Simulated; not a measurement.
A generator proposed this cell of Si₃Ni₂Pt.

Space group Pmmn:1 (No. 59). a = 3.191 Å, b = 10.352 Å, c = 4.952 Å, α = 90.00°, β = 90.00°, γ = 90.00°
```tsv
atom	site	symmetry	x	y	z
Si	4e	m..	0.5000	0.3333	0.8423
Si	2b	mm2	0.5000	0.0000	0.8423
Ni	4e	m..	0.5000	0.3333	0.3442
Pt	2b	mm2	0.5000	0.0000	0.3442
```

Method: DFT PBE, scalar-relativistic, plane waves, PAW. Settings: cutoff 420 eV, Γ-centred mesh 6×2×4 on the computed 12-atom cell, Gaussian smearing of 0.10 eV; collinear spin from starting moments 0.0 0.0 0.0 0.0 0.0 0.0 2.0 2.0 2.0 2.0 0.0 0.0 μB.

The zero of energy is the elements' standard structures at the same level; no fitted shifts are applied.

Problem. Estimate its pressure, forces and energy as it stands.

Solution. The pressure is -9.5 GPa (the mean over three directions, positive in compression), the largest force is 0.79 eV/Å, and the energy is −0.41 eV/atom against the elements. The shortest distance is 2.47 Å.

Problem. Is it a good guess?

Solution. A fair one: relaxing gains under 0.1 eV/atom (the start's value is from the coarse mesh, so the gain is rough) in 14 ionic steps and ends at −0.47 eV/atom on the finer mesh. The symmetry stays Pmmn (No. 59). The volume per atom shrinks by 5.9 %, from 13.6 to 12.8 Å³. The shortest distance goes from 2.47 Å (Si–Ni and Si–Pt) to 2.37 Å (Si–Ni). Conventional cell: a = 3.321 Å, b = 9.568 Å, c = 4.843 Å. Si on a site of symmetry m has 4 Ni at 2.37–2.47 Å, 2 Pt at 2.53 Å, 2 Si at 2.64 Å and 2 Si at 2.83 Å; Ni has 6 Si at 2.37–2.47 Å, 2 Ni at 2.80 Å and 2 Pt at 2.81 Å; around Pt lie 6 Si at 2.42–2.53 Å and 4 Ni at 2.81 Å; 1 more site not described.

The last run used a 12×4×8 mesh (in the run's order of axes) for its 12-atom cell and Gaussian smearing of 0.10 eV. Spin–orbit coupling, which can matter for Pt, is left out. Trial moments died out on the coarse mesh, so the last step has no spin; another magnetic start might hold. The relaxation can't lower the symmetry of the start, and the grade says only how near the guess is to its own end. A later test with randomly moved atoms came back to the same energy, though modes that don't fit the test's cell weren't probed.

Wall time of the runs with 12 atoms in the input, where recorded: PBE single point, 20 s; PBE cell relaxation (2 runs), 88 s to 2.3 min each. They ran on 4 threads of Intel Xeon Platinum 8488C (Sapphire Rapids). Launch command: `dft run input.yaml --threads 4 --pin off --max-ram 8192MiB --backend cpu --events-out ev --progress --plain --runs-dir out`. The times give a sense of scale, and aren't a controlled comparison. The hosts were shared, so the times are rough. The program was a development build.
